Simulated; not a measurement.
A plane-wave DFT run (scalar-relativistic PAW potentials unless the input names others): input and command.

```yaml
crystal:
  lattice:
    - [3.2856842851, 0.0, 0.0]
    - [-1.6428421425, 2.8454860598, 0.0]
    - [0.0, 0.0, 36.1468946536]
  atoms:
    - { symbol: Ta, position: [0.3333333333, 0.6666666667, 0.5000147368] }
    - { symbol: Ta, position: [0.6666666667, 0.3333333333, 0.4405916508] }
    - { symbol: C, position: [0.0, 0.0, 0.4703031938] }
    - { symbol: Cl, position: [0.6666666667, 0.3333333333, 0.5501567727] }
    - { symbol: Cl, position: [0.3333333333, 0.6666666667, 0.3904496149] }
  periodic: [true, true, false]
basis:
  ecutwfc: "50 eV"
kpoints:
  mp_grid: { grid: [12, 12, 1] }
hamiltonian:
  xc: pbe
  dispersion: d3bj
scf:
  occupations: { method: gaussian, width: 0.1 }
  max_iter: 50
output:
  forces: true
  eigenvalues: true
  stress: true
```

```bash
dft run input.yaml --threads 1 --pin off --max-ram 3072MiB --backend cpu --events-out ev --progress --plain --runs-dir out
```

Abridged log:
```
Pseudopotentials: kind: paw
Pseudopotential: Ta, paw, valence charge 13, recommended cutoff 420 eV (normal)
Pseudopotential: C, paw, valence charge 4, recommended cutoff 420 eV (normal)
Pseudopotential: Cl, paw, valence charge 7, recommended cutoff 420 eV (normal)
Functional definition: PBE
Crystal: 5 atoms, lattice volume = 337.951 Å³
Basis set: ecut = 50 eV, 239 PW (Γ), exchange–correlation on 16×16×180 points (8 copies of the dense FFT grid, shifted against one another)
Bands: 27, of which v1, the nominal top of the filled ones, is band 22 counted from 1 (21 counted from 0)
Symmetry: 12 space group operations
Space group: P-3m1 (ITA 164), of the structure as read, at distance tolerance 7.0e-5 Å
k-points: 19 of 144
Initial density: superposition of atomic densities (neutral atoms: chi_scale 0, normalization atom), corrected by the library's trained network
Initial wavefunctions: pseudopotential atomic-orbital guess
Functional: x = pbe(κ = 0.804, μ = 0.21951497), c = pbe(β = 0.06672455)
SCF iter   1: F=—  HF=-21931.695566 eV  |F-HF|=—  |Δ(HF+E_count)|=         —  Δρ=2.34e-1  dr2=2.11e2  ethr=1.77e-3  ⟨swp⟩=12.8  Hψ=4073  notcnv=0
SCF iter   2: F=—  HF=-21786.954005 eV  |F-HF|=—  |Δ(HF+E_count)|=    1.45e2  Δρ=1.87e-2  dr2=2.05e0  ethr=1.77e-3  ⟨swp⟩=8.2  Hψ=2706  notcnv=0  defer=18
SCF iter   3: F=—  HF=-21786.095513 eV  |F-HF|=—  |Δ(HF+E_count)|=   8.58e-1  Δρ=3.55e-3  dr2=1.76e-1  ethr=1.77e-3  ⟨swp⟩=5.6  Hψ=1596  notcnv=0  defer=16
SCF iter   4: F=—  HF=-21786.101777 eV  |F-HF|=—  |Δ(HF+E_count)|=   6.26e-3  Δρ=2.19e-3  dr2=6.70e-2  ethr=4.00e-4  ⟨swp⟩=5.2  Hψ=1523  notcnv=0  defer=16
SCF iter   5: F=—  HF=-21786.089775 eV  |F-HF|=—  |Δ(HF+E_count)|=   1.20e-2  Δρ=2.16e-4  dr2=5.96e-4  ethr=1.52e-4  ⟨swp⟩=3.9  Hψ=1057  notcnv=0  defer=14
SCF iter   6: F=—  HF=-21786.090097 eV  |F-HF|=—  |Δ(HF+E_count)|=   3.23e-4  Δρ=4.49e-5  dr2=6.95e-6  ethr=1.35e-6  ⟨swp⟩=4.9  Hψ=1667  notcnv=0  defer=12
SCF iter   7: F=—  HF=-21786.154884 eV  |F-HF|=—  |Δ(HF+E_count)|=   6.48e-2  Δρ=2.44e-5  dr2=2.45e-6  ethr=1.58e-8  ⟨swp⟩=5.8  Hψ=1987  notcnv=0  defer=10
SCF iter   8: F=—  HF=-21786.154884 eV  |F-HF|=—  |Δ(HF+E_count)|=   4.18e-7  Δρ=8.98e-6  dr2=3.73e-7  ethr=5.56e-9  ⟨swp⟩=2.9  Hψ=945  notcnv=0  defer=10
SCF iter   9: F=-21786.154884 eV  HF=-21786.154884 eV  |F-HF|=6.12e-9  |Δ(HF+E_count)|=   2.58e-8  Δρ=1.47e-6  dr2=1.25e-8  ethr=2.27e-10  ⟨swp⟩=26.1  Hψ=5772  notcnv=0
SCF 1 converged in 9 iterations: F = -21786.154884 eV  dr2 = 1.25e-8
SCF converged after 9 iterations
Free energy (F): -21786.154884 eV
Harris-Foulkes:  -21786.154884 eV  (|F-HF|=6.12e-9)
Internal energy: -21786.147268 eV  (E = F + TS)
E sigma→0 (E₀):  -21786.151076 eV
Entropy (-TS):   -0.007615 eV (-1.523 meV/atom)
Fermi energy:    -11.331422 eV
  E_disp       = -1.553365  (pairwise vdW)
--- Forces (eV/Å), atoms counted from 1 ---
  atom   1  Ta     0.00000000     0.00000000   -15.15392702
  atom   2  Ta     0.00000000     0.00000000    15.15392702
  atom   3  C      0.00000000     0.00000000     0.00000000
  atom   4  Cl     0.00000000     0.00000000   -11.40574271
  atom   5  Cl     0.00000000     0.00000000    11.40574271
--- 2D stress c σ (N/m, compression-positive) ---
     -136.382073       0.000000       0.000000
        0.000000    -136.382073       0.000000
        0.000000       0.000000       0.000000
  P = ½ c Tr σ = -136.3821 N/m
```

What should be changed?

The fault is a cutoff far too low (basis.ecutwfc: 420 → "50 eV", the first being the value of the sound run). Setting it back cures it. The log, from which this was withheld above, says: «Warning: basis.ecutwfc = 50 eV is below the records' recommended 420 eV, and the density's cutoff is lower with it unless basis.ecutrho_ratio is high enough to keep the records' density cutoff: compare with a run at a higher cutoff» The run converged all the same, with an energy at zero smearing 98.9 eV/atom above the reference's, largest force 15.154 eV/Å, no gap on the mesh, so convergence alone doesn't show that an input is right. A reference run on usual settings, whose relaxation ended at this geometry, converged, and the end of its own relaxation has largest force 0.001 eV/Å, no gap on the mesh.

Of two timed runs behind this (inputs of 5 atoms), the shorter took 2.2 s of wall time and the longer 2.3 min, on one thread (processor not recorded). For example: PBE+D3(BJ) cell relaxation, 2.3 min. The program was a development build.
